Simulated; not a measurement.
Rolling up GaN: bending stiffness from tube energies

All numbers below come from DFT PBE, scalar-relativistic, plane waves, PAW.

Cutoff 420 eV, Γ-centred meshes of like density (1×1×9 for the 24-atom cell), Gaussian smearing of 0.05 eV, energies at zero smearing and 0 K, each start's symmetry kept, no spin polarisation.

Tubes are rolled from the relaxed GaN monolayer (P-6m2, bond 1.85 Å, gap on the mesh 2.15 eV), with Ga inside where it is buckled; atoms and period are relaxed, and energies count from the flat sheet.

The flat sheet has 4.46 Å² an atom. The widest tube, (6,0), ends at a mean diameter of 6.32 Å and 109.7 meV/atom over the sheet.

Take the bending stiffness from it and predict the energy of (4,0) (diameter 4.42 Å).

A thin elastic sheet bent to radius ρ stores D/2ρ² per area, so E = 2DS/d² per atom. The widest tube gives D = E d²/2S = 0.1097 × 6.32² / (2 × 4.46) = 0.49 eV. Then
```json
{"tube": "(6,0)", "d (Å)": "6.32", "2DS/d² (meV/atom)": "109.7", "computed (meV/atom)": "109.7", "gap on mesh (eV)": "1.85"}
{"tube": "(4,0)", "d (Å)": "4.42", "2DS/d² (meV/atom)": "224.2", "computed (meV/atom)": "257.1", "gap on mesh (eV)": "1.71"}
```

The computed energies fall as d^-2.4. With the diameters of the rolled, unrelaxed sheet (6.13, 4.09 Å) the law would give 246.3 meV/atom, so the choice of diameter matters in narrow tubes. The largest miss lies above the law: at such curvature the response needn't stay quadratic (angles close, bonds can rehybridise), and chirality can matter too. The flat sheet's gap on its mesh is 2.15 eV.

The gap is read on a mesh, which can miss the band edges, so it can be too wide.

Run times: 3 timed runs behind this (PBE cell relaxation; inputs of 2 to 24 atoms) took 2.6 s to 3.5 min of wall time each, on 4 threads of various AMD EPYC, Arm Neoverse and Intel Xeon processors. Launch command: `dft run input.yaml --threads 4 --pin off --max-ram 11264MiB --backend cpu --events-out ev --progress --plain --runs-dir out`. The hosts were shared, and the program was a development build.
